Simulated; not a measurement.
# Relaxing lithium (diamond)

All numbers below come from DFT, revPBE, plane waves (420 eV) with PAW, scalar-relativistic. The PAW files were generated under PBE, with cores re-solved for the functional.

k-point mesh 9×9×9, Fermi-Dirac smearing 0.1 eV, no spin polarisation. Cell and atoms relax.

Starting structure:

```yaml
crystal:
  lattice:
    - [0.0, 3.0783766346, 3.0783766346]
    - [3.0783766346, 0.0, 3.0783766346]
    - [3.0783766346, 3.0783766346, 0.0]
  atoms:
    - { symbol: Li, position: [0.125, 0.125, 0.125] }
    - { symbol: Li, position: [0.875, 0.875, 0.875] }
hamiltonian:
  xc: revpbe
  pseudopotentials:
    kind: paw
    paw:
      Li: "pseudopotentials/Li.paw"
basis:
  ecutwfc: 420
  fft_grid_basis: typed
kpoints:
  mp_grid: { grid: [9, 9, 9], shift: [0, 0, 0] }
magnetization:
  spin_polarized: false
scf:
  occupations: { method: fermi_dirac, width: 0.1 }
relax:
  max_steps: 60
  f_tol: 0.01
  cell: {}
output:
  write_density: true
  write_potential: true
  elf: true
  volumetric_format: npy
```

Question: What cell does the relaxation end in?

Answer: Fd-3m with a = 6.018 Å; 27.25 Å³ per atom against 29.17 at the start (-6.6 %).

Question: How much energy does the relaxation gain?

Answer: 1.8 meV per atom.

Path of the relaxation (the plane waves are chosen anew near the end, which can shift the energy a little):

```tsv
step	E − E(final) (meV/atom)	V (Å³/atom)	P (GPa)	max force (eV/Å)
0	1.78	29.172	-0.30	0.000
1	1.02	28.717	-0.23	0.000
2	-0.01	27.250	0.02	0.000
3	0.00	27.250	0.02	0.000
```

Run time: the revPBE relaxation behind this (2 atoms in its input) took 3.1 s of wall time on 2 threads of AMD EPYC 7R43 (Zen 3). The host was shared, so the time is rough. The program was a development build.
